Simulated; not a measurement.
A crystal relaxed with r2SCAN in a plane-wave code has space group Imm2 (No. 44) and a = 4.544 Å, b = 13.619 Å, c = 6.423 Å.

| atom | site | x | y | z |
| --- | --- | --- | --- | --- |
| Al | 2a | 0.0000 | 0.0000 | 0.9998 |
| Xx | 2b | 0.5000 | 0.0000 | 0.7710 |
| In | 4d | 0.5000 | 0.1647 | 0.5003 |
| Xx | 4d | 0.0000 | 0.1603 | 0.2393 |

The r2SCAN gap is direct at Γ: 0.63 eV. HSE06 gives a direct gap of 0.87 eV at Γ. With PBE the gap is 0.17 eV and direct, at Γ. Meshes: r2SCAN 8×8×8, HSE06 4×4×4, PBE 8×8×8.

Q: Which element is Xx?
A. Nb
B. Sb
C. N
D. As

A: B. Xx is Sb: an ordered 6-atom cell of AlIn2Sb3 on the zincblende lattice (Imm2). Al has 4 Sb at 2.67–2.71 Å; Sb has 2 Al at 2.71 Å and 2 In at 2.84 Å; In has 4 Sb at 2.82–2.84 Å; Sb has 1 Al at 2.67 Å and 3 In at 2.82–2.84 Å.

Note: simulated data, non-magnetic, for a generated structure that need not be the stable one.

No spin-orbit coupling is included; it can move band edges with weight on the heavy atoms by tenths of an eV.

Time and hardware: 6 timed runs behind this (inputs of 6 atoms) took 31 s to 5 min of wall time each (median 79 s), on 4 threads of Arm Neoverse V1. Among them: PBE band structure, 31 s; HSE06 single point, 4.9 min. Each time covers all that its run computed. The hosts were shared with other jobs. The program was a development build.
